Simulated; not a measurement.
Free-standing sheet of LaBrCl:

```
CELL_PARAMETERS angstrom
4.03953 0.00000 0.00000
-2.01977 3.49834 0.00000
0.00000 0.00000 32.00000
ATOMIC_POSITIONS crystal
La 0.00000 0.00000 0.50223
Cl 0.33333 0.66667 0.55665
Br 0.33333 0.66667 0.44112
```

These are results of DFT PBE+D3(BJ), scalar-relativistic, plane waves, PAW, not measurements. Settings: cutoff 420 eV, Γ-centred mesh 9×9×1 on the computed 3-atom cell, Gaussian smearing of 0.02 eV; collinear spin with starting moments 0.4 0.0 0.0 μB. No periodic images along c.

Without a field its gap is 0.65 eV, between opposite spins; the narrower gap within one spin is about 0.97 eV.

Task: An external electric field is applied along +c with the atoms held. How do the gap, the energy and the largest force respond?

Result: 
| field (V/Å) | gap | ΔE (meV/cell) | largest force (eV/Å) |
| --- | --- | --- | --- |
| -0.20 | 0.65 eV | -7.0 | 0.095 |
| +0.10 | 0.65 eV | -2.2 | 0.049 |
| +0.20 | 0.65 eV | -8.2 | 0.097 |
| +0.35 | 0.65 eV | -24.3 | 0.169 |

All gaps are read on the mesh alone.

The state reached may not be the lowest one. Spin-orbit coupling is left out, which matters for the bands of heavy elements. Empty f levels come out too low without a Hubbard U and can form the conduction band's edge or flat bands above it. The sheet is a generated trial structure of the 1H type, which may not exist. An odd k mesh misses the midpoints of the zone's edges, so a slab's gap and band edges read on it can be off. Gaps are read on the k points sampled, so a band crossing between them can be missed.

The energies follow ΔE = −p·F − ½·α·F² with |p| = 0.003 e·Å and α = 0.380 e·Å²/V a cell (5.5 Å³ as a polarisability volume), for clamped atoms.

Wall time of the runs with 3 atoms in the input: PBE+D3(BJ) single point (4 runs), 8.5 to 9.1 s each; PBE+D3(BJ) cell relaxation, 12 s. They ran on 4 threads of Intel Xeon Platinum 8581C (Emerald Rapids). Launch command: `dft run input.yaml --threads 4 --pin off --max-ram 10240MiB --backend cpu --events-out ev --progress --plain --runs-dir out`. This isn't a like-for-like benchmark. The hosts were shared, and the program was a development build.
